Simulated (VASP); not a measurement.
A run of VASP 6.6.1:

INCAR

```
SYSTEM = AlN
  PREC = Accurate
  ENCUT = 520
  EDIFF = 1E-6
  ISMEAR = 0
  SIGMA = 0.05
  LREAL = .False.
  LASPH = .True.
  NELM = 100
  ALGO = Normal
  ISIF = 2
  LWAVE = .False.
  LCHARG = .False.
  LDIPOL = .True.
  IDIPOL = 3
  DIPOL = 0.5 0.5 0.348
  GGA = PE
  IVDW = 12
  NBANDS = 16
```

Contents of KPOINTS:

```
regular mesh
0
Gamma
  9 9 1
  0 0 0
```

POSCAR

```
AlN
1.0
    3.1214342503      0.0000000000      0.0000000000
   -1.5607171252      2.7032413570      0.0000000000
    0.0000000000      0.0000000000     17.5000000000
Al N
2 2
Direct
    0.3333333333      0.6666666667      0.2590014381
    0.3333333333      1.1666666666      0.4371395841
    0.6666666667      0.3333333334      0.2571428571
    0.0000000000      1.5000000000      0.4390090694
```

Potentials or basis: VASP PAW PBE potentials, release 64 (Al, N).

Command:

```sh
$ cat potpaw_PBE.64/Al/POTCAR potpaw_PBE.64/N/POTCAR > POTCAR
$ mpirun -np 1 vasp_std > vasp.out
```

Hardware: 1 thread of Intel(R) Xeon(R) Platinum 8488C (Sapphire Rapids), with other jobs on the host.

Question: How long does it take, and how much memory?

Answer: Wall time 73 s on 1 thread of Intel(R) Xeon(R) Platinum 8488C (Sapphire Rapids) (shared host), peak memory 0.28 GiB. Counts: scf iterations 22, k points 25.
